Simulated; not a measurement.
**Trial structures of BeSnS2**

BeSnS2 was placed in 7 structures, borrowed from other compounds or built from prototypes, and relaxed with PBEsol and then r2SCAN+rVV10 in a PAW code, symmetry kept. Energies are static, from a final single point; gaps are the least over its mesh and special points. The cells were built from prototypes, so some may not be known phases; spin polarisation is off.

| start | ends in | volume (Å³/atom) | energy, r2SCAN+rVV10 (meV/atom) | gap, r2SCAN+rVV10 (eV) | shaken (PBEsol) |
| --- | --- | --- | --- | --- | --- |
| InAgSe2 type (No. 160) | R3m | 22.82 | 0 | 1.21 | falls 34 meV |
| AlCuO2 type (No. 166) | R-3m | 18.13 | 330 | metal | falls 292 meV |
| KCrO2 type (No. 194) | P6_3/mmc | 17.70 | 418 | metal | falls 346 meV |
| LiGaO2 type (No. 166) | R-3m | 17.75 | 266 | metal | falls 290 meV |
| MgZrN2 type (No. 141) | I4_1/amd | 19.49 | 262 | 1.17 | falls 357 meV |
| NaAlTe2 type (No. 140) | P4/mmm | 17.49 | 951 | metal | falls 888 meV |
| GaCuS2 type (No. 122) | I-42d | 19.41 | 18 | 0.43 | falls 120 meV |

Energies count from the lowest cell; the last column tells what a randomly displaced small cell does when relaxed without symmetry, which tests only the distortions that fit it.

Of the symmetric cells the lowest is the one started from InAgSe2 type (No. 160), which ends in R3m (No. 160), 18 meV an atom below the next (GaCuS2 type (No. 122)). PBEsol's relaxations put the cell from GaCuS2 type (No. 122) lowest instead. Other structures, not tried here, could lie lower.

The cells shaken are PBEsol's, whose volumes can differ from those tabled by ten per cent. The falls are PBEsol's, in meV an atom on the shaken cell's own mesh; a cell that falls isn't a minimum, and its place in the table may change once it distorts.

The cells in order of energy (the first three):
- InAgSe2 type (No. 160): R3m, 22.82 Å³ an atom. Be is surrounded by 4 S at 2.07–2.61 Å; Sn is surrounded by 3 S at 2.56 Å; S is surrounded by 3 Be at 2.07 Å; S is surrounded by 3 Sn at 2.56 Å and 1 Be at 2.61 Å.
- GaCuS2 type (No. 122): I-42d, 19.41 Å³ an atom. Be is surrounded by 4 S at 2.11 Å; Sn is surrounded by 4 S at 2.87 Å; S is surrounded by 2 Be at 2.11 Å and 2 Sn at 2.87 Å.
- MgZrN2 type (No. 141): I4_1/amd, 19.49 Å³ an atom. Be has 2 S at 2.05 Å; Sn has 6 S at 2.79–2.86 Å; S has 1 Be at 2.05 Å and 3 Sn at 2.79–2.86 Å.

The lowest symmetric cell:
```
Be Sn S
1.0
     1.77265    1.02344    8.38592
    -1.77265    1.02344    8.38592
     0.00000   -2.04688    8.38592
Be Sn S
1 1 2
Direct
  0.49836 0.49836 0.49836
  0.99659 0.99659 0.99659
  0.15282 0.15282 0.15282
  0.60223 0.60223 0.60223
```

Spin-orbit coupling is left out.

Wall-clock times with 4 to 8 atoms in the input: r2SCAN+rVV10 single point (7 runs), 9.8 to 48 s each; r2SCAN+rVV10 relaxation (7 runs), 42 s to 4.3 min each; PBEsol relaxation (14 runs), 10 s to 8.6 min each. They ran on 2 to 4 threads of various Arm Neoverse and Intel Xeon processors. Launch command of the longest: `dft run input.yaml --threads 2 --pin off --max-ram 2211MiB --backend cpu --events-out ev --progress --plain --runs-dir out`. Each time covers all that its run computed. The hosts were shared, so the times are rough. The program was a development build.
